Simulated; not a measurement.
K3NaSe2O8: ¹⁷O NMR of the central transition

Cell: a structure deposited in the COD whose atoms were relaxed with PBE, the cell held.

Space group P-3m1 (No. 164); a = 5.9060, c = 7.5520 Å, γ = 120.00°.

| site | Wyckoff | site symmetry | x | y | z |
| --- | --- | --- | --- | --- | --- |
| K1 | 2d | 3m. | 0.3333 | 0.6667 | 0.8351 |
| K3 | 1b | -3m. | 0.0000 | 0.0000 | 0.5000 |
| Na | 1a | -3m. | 0.0000 | 0.0000 | 0.0000 |
| Se | 2d | 3m. | 0.3333 | 0.6667 | 0.2780 |
| O7 | 2d | 3m. | 0.3333 | 0.6667 | 0.4958 |
| O9 | 6i | .m. | 0.1807 | 0.3615 | 0.1982 |

One atom of each set is listed.

Level of theory: DFT, r2SCAN, plane waves and PAW, scalar-relativistic, 500 eV cutoff, Γ-centred 5×5×3 k-points, Fermi–Dirac smearing 0.02 eV.

¹⁷O has I = 5/2 and Q = -25.58 mb (Pyykkö 2018); at 11.7 T its Larmor frequency is ν₀ = 67.6 MHz. Only the quadrupole interaction is simulated: positions count from each site's isotropic chemical shift, and J coupling is left out, as are shift anisotropy and dipolar coupling, which fast spinning averages.

(1) Give C_Q, η, the quadrupolar product P_Q = |C_Q|(1 + η²/3)^½, the second-order isotropic shift and the breadth of the pattern (fast magic-angle spinning) for each O site.

Answers

(1) 

```tsv
site	first shell	C_Q (MHz)	η	P_Q (MHz)	δ_QIS (ppm)	breadth (kHz)
O7	1 Se at 1.64 Å; also 1 K at 2.56 Å	-11.2	0.00	11.2	-165	23.8
O9	1 Se at 1.67 Å; also 1 Na at 2.38 Å, 4 K at 2.94–3.15 Å	-10.7	0.00	10.7	-151	21.9
```

δ_QIS = −(ν_Q²/30ν₀²)[I(I+1) − 3/4](1 + η²/3) × 10⁶ ppm with ν_Q = 3|C_Q|/[2I(2I−1)]; it falls as 1/B₀² in ppm, and the breadth as 1/B₀ in kHz.

The broadest static pattern spans 58 kHz. The table holds for spinning faster than that; slower spinning leaves sidebands.

An axis of threefold or higher order runs through O7, so V_zz lies along it and η is zero. At O9 V_zz points along its bond to Se (within 2°).

The largest force is 0.7 eV/Å, so the atoms aren't at the calculated equilibrium and relaxing them would move these values.

Cost: the run behind this (14 atoms in its input) took 37 s (wall time) on one thread of Arm Neoverse V2. Launch command: `dft run input.yaml --threads 1 --pin off --max-ram 2560MiB --backend cpu --events-out ev --progress --plain --runs-dir out`. The host was shared, and the program was a development build.
